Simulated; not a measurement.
Structure search for Cd4Te3O

These are results of DFT PBE, scalar-relativistic, plane waves, PAW, not measurements. Settings: cutoff 420 eV, Γ-centred meshes spaced at most about 0.3 Å⁻¹, and about 0.25 Å⁻¹ or finer for metals (2π included), Gaussian smearing. No spin polarisation.

Formation energies are uncorrected and refer to the elements' standard structures at the same level (O₂ as a molecule).

All energies are static (0 K, no zero-point motion). The comparison covers the computed candidates alone. The k mesh leaves some 4 meV/atom of noise in the energy of each metallic cell. These runs have no spin–orbit coupling, which can matter for Te. Kohn–Sham gaps at this level usually fall short of measured ones. The missing spin–orbit coupling can work the other way here. The zero gap of I-42m, Pmm2, P-43m may come from the functional, which often closes small gaps. The reference form of Te is held partly by dispersion forces, which this level lacks.

Invented guesses were relaxed alike, and ends that match in structure were merged. ΔE counts from the first row. Coordination counts O or Te atoms around Cd (for each partner element, those within 1.25 times its shortest distance or 1.15 times the sum of covalent radii, where it is the nearest in units of that sum or under 1.3; a plus sign parts groups by distance over the sum of covalent radii; a slash parts the counts of unlike sites). The ends were matched against large subsets of the Crystallography Open Database and the Materials Project, so a missing match doesn't prove that a structure is unreported.

| # | reached from | type and space group | atoms | Å³/atom | coordination | ΔE (meV/atom) | gap on mesh (eV) | in databases |
| --- | --- | --- | --- | --- | --- | --- | --- | --- |
| 1 | a cell proposed by chemical analogy | I-42m (No. 121) | 8 | 30.0 | Cd 4 | 0 | 0.00 | no match |
| 2 | Mg4Te3S type (Pmm2) | Pmm2 (No. 25) | 8 | 30.1 | Cd 2+2/4 | 29 | 0.00 | no match |
| 3 | a cell proposed by chemical analogy | P-4m2 (No. 115) | 8 | 29.8 | Cd 4 | 39 | 0.14 | no match |
| 4 | a cell proposed by chemical analogy | P-43m (No. 215) | 8 | 30.3 | Cd 4 | 47 | 0.00 | no match |

The lowest: Space group I-42m (No. 121), tetragonal, a = 6.263 Å, c = 12.253 Å. Cd has 1 O at 2.26 Å and 3 Te at 2.84–2.91 Å; Te on a site of symmetry -4 is surrounded by 4 Cd at 2.84 Å; Te on a site of symmetry -42m is surrounded by 4 Cd at 2.91 Å; O is surrounded by 4 Cd at 2.26 Å. Its energy over the elements is −0.53 eV/atom. Whether it is stable depends on the other phases of the system, which aren't compared here. An observed structure of this formula, if there is one, may be missing.

```cif
data_structure
_symmetry_space_group_name_H-M 'P 1'
_symmetry_Int_Tables_number 1
_cell_length_a 7.5596
_cell_length_b 7.5596
_cell_length_c 7.5596
_cell_angle_alpha 131.055
_cell_angle_beta 131.055
_cell_angle_gamma 71.726
_cell_volume 240.33
loop_
_atom_site_label
_atom_site_type_symbol
_atom_site_fract_x
_atom_site_fract_y
_atom_site_fract_z
_atom_site_occupancy
Cd1 Cd 0.09892 0.09892 0.41391 1
Cd2 Cd 0.68501 0.68501 0.58609 1
Cd3 Cd 0.31499 0.90108 0.00000 1
Cd4 Cd 0.90108 0.31499 0.00000 1
Te1 Te 0.25000 0.75000 0.50000 1
Te2 Te 0.75000 0.25000 0.50000 1
Te3 Te 0.50000 0.50000 0.00000 1
O1 O 0.00000 0.00000 0.00000 1
```

The second: Space group Pmm2 (No. 25), orthorhombic, a = 4.434 Å, b = 9.052 Å, c = 5.997 Å. Cd on a site of symmetry m is surrounded by 1 O at 2.23 Å and 3 Te at 2.84–2.93 Å; Cd on a site of symmetry mm2 has 4 Te at 2.81–2.82 Å; around Te on a site of symmetry m lie 4 Cd at 2.81–2.86 Å; O has 2 Cd at 2.23 Å and 2 Cd at 2.42 Å; 2 more sites not described. Counting O or Te atoms around Cd, the first has Cd 4 and the second has Cd 2+2/4. Cells relaxed within their symmetry can be saddle points. Some structure types and database cells were kept out of the candidates from the start, so a known form may be missing.
